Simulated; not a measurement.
CaMg2As2: settings compared

Input:

```yaml
crystal:
  lattice:
    - [4.460847, 0.0, 0.0]
    - [-2.230424, 3.863208, 0.0]
    - [0.0, 0.0, 7.431582]
  atoms:
    - { symbol: Mg, position: [0.3333, 0.6667, 0.6286] }
    - { symbol: Mg, position: [0.6667, 0.3333, 0.3714] }
    - { symbol: As, position: [0.3333, 0.6667, 0.2571] }
    - { symbol: As, position: [0.6667, 0.3333, 0.7429] }
    - { symbol: Ca, position: [0.0, 0.0, 0.0] }
  symmetry: { tolerance: 0.0003 }
kpoints:
  mp_grid: { grid: [5, 5, 3], shift: [0, 0, 0] }
magnetization:
  spin_polarized: false
scf:
  occupations: { method: fermi_dirac }
hamiltonian:
  pseudopotentials: { kind: paw }
  xc: r2scan
basis:
  ecutwfc: 500
output:
  forces: true
  stress: true
  eigenvalues: true
```

Run with:

```bash
dft run input.yaml --threads 1 --pin off --max-ram 2560MiB --backend cpu --events-out ev --progress --plain --runs-dir out
```

Origin of the cell: a known structure type with other elements, at an estimated volume, so it need not be a known compound.

The smearing width isn't typed, so it takes its default of 0.1 eV.

Output of this run (shortened):

```
SCF iter   1: F=—  HF=-15409.091077 eV  Δρ=5.75e-3  dr2=4.37e-2  dr2_τ=8.90e-3
SCF iter   2: F=—  HF=-15409.147307 eV  Δρ=2.59e-3  dr2=1.07e-2  dr2_τ=1.94e-4
SCF iter   3: F=—  HF=-15409.146330 eV  Δρ=9.28e-4  dr2=1.61e-3  dr2_τ=3.87e-5
SCF iter   4: F=—  HF=-15409.146413 eV  Δρ=3.41e-4  dr2=1.56e-4  dr2_τ=5.66e-6
SCF iter   5: F=—  HF=-15409.146458 eV  Δρ=9.91e-5  dr2=1.82e-5  dr2_τ=2.90e-7
SCF iter   6: F=—  HF=-15409.146431 eV  Δρ=1.88e-5  dr2=7.13e-7  dr2_τ=1.05e-8
SCF iter   7: F=-15409.146431 eV  HF=-15409.146431 eV  Δρ=4.27e-6  dr2=3.70e-8  dr2_τ=4.71e-10
SCF 1 converged in 7 iterations: F = -15409.146431 eV  dr2 = 3.70e-8
SCF converged after 7 iterations
Free energy (F): -15409.146431 eV
Harris-Foulkes:  -15409.146431 eV  (|F-HF|=1.37e-8)
Internal energy: -15409.146407 eV  (E = F + TS)
E sigma→0 (E₀):  -15409.146419 eV
Entropy (-TS):   -0.000024 eV (-0.005 meV/atom)
Fermi energy:    6.935208 eV
--- Per-component energies (eV) ---
  E_band       = -1448.529850
  E_kinetic    = 632.288790
  E_local      = -8112.391992  (includes V_loc(G=0)·N_el)
  E_nonlocal   = -1085.918042
  E_hartree    = 3621.399242
  E_xc         = -339.315820
  E_vxc        = -440.691087  (∫ρ·V_xc dr)
  E_paw        = -5152.740811  (= ΣΔE_a)
  E_vpaw       = 289.951650  (= ΣTr[D̂ρ^β])
  E_aug_tail   = -0.000019  (compensation charges beyond the density's cutoff)
  E_vtau       = 25.432336  (kinetic-family band-sum trace: ∫τ·v_τ [+ j·A + Jᵃ·Aᵃ] dr)
  E_ewald      = -4969.279859
  E_core_change = -3.187897  (= ΣΔE_core)
  E_smearing   = -0.000024  (= −TS)
  Σ components = -15409.146431   (vs F -15409.146431, Δ=0.00e0)
--- Forces (eV/Å), atoms counted from 1 ---
  atom   1  Mg    -0.000000     0.000000     0.135152
  atom   2  Mg     0.000000    -0.000000    -0.135152
  atom   3  As    -0.000000     0.000000    -0.056471
  atom   4  As     0.000000    -0.000000     0.056471
  atom   5  Ca     0.000000    -0.000000     0.000000
  max |Σ_I F_I| component: 8.96e-18 eV/Å
--- Stress (GPa, compression-positive) ---
       -4.024445       0.000000       0.000000
        0.000000      -4.024445       0.000000
        0.000000       0.000000      -4.417010
  P = ⅓ Tr σ = -4.1553 GPa (-41.553 kbar)
```

The same input was run again with these changes:

1. `scf.occupations.method` fermi_dirac → gaussian; `scf.occupations.width` default → 0.2; `basis.ecutwfc` 500 → "29.4 Ry"
2. `scf.n_extra_bands` default → 8; `hamiltonian.dispersion` default → d4
3. `basis.ecutrho_ratio` default → 8; `scf.mixing.preconditioner` default → none
4. `magnetization` { spin_polarized: false } → { spin_polarized: true } (starts: ferro); `kpoints.mp_grid.grid` [5, 5, 3] → [8, 8, 4]; typed moments: Mg1 2, Mg2 1, As3 1, As4 3, Ca5 1

```json
{"run": "base", "end": "converged", "SCF iterations": "7", "P (GPa)": "-4.16", "max force component (eV/Å)": "0.135", "moment (μB)": "–", "ΔE(σ→0) (meV/atom)": "0"}
{"run": "1", "end": "converged", "SCF iterations": "7", "P (GPa)": "-4.15", "max force component (eV/Å)": "0.136", "moment (μB)": "–", "ΔE(σ→0) (meV/atom)": "1.17"}
{"run": "2", "end": "converged", "SCF iterations": "7", "P (GPa)": "-4.68", "max force component (eV/Å)": "0.135", "moment (μB)": "–", "ΔE(σ→0) (meV/atom)": "–"}
{"run": "3", "end": "converged", "SCF iterations": "7", "P (GPa)": "-4.16", "max force component (eV/Å)": "0.135", "moment (μB)": "–", "ΔE(σ→0) (meV/atom)": "-0.02"}
{"run": "4", "end": "converged", "SCF iterations": "17", "P (GPa)": "-4.16", "max force component (eV/Å)": "0.137", "moment (μB)": "0.00", "ΔE(σ→0) (meV/atom)": "-2.66"}
```

Energies are compared only where functional, datasets, charge and starting cell are the same.

Run 1: the cutoff lies below the datasets' advice; wide smearing.
Run 4: a starting moment was lost.

The base run ran for 6 s of wall time on 1 CPU thread(s) of a shared host, from the program's own first density.
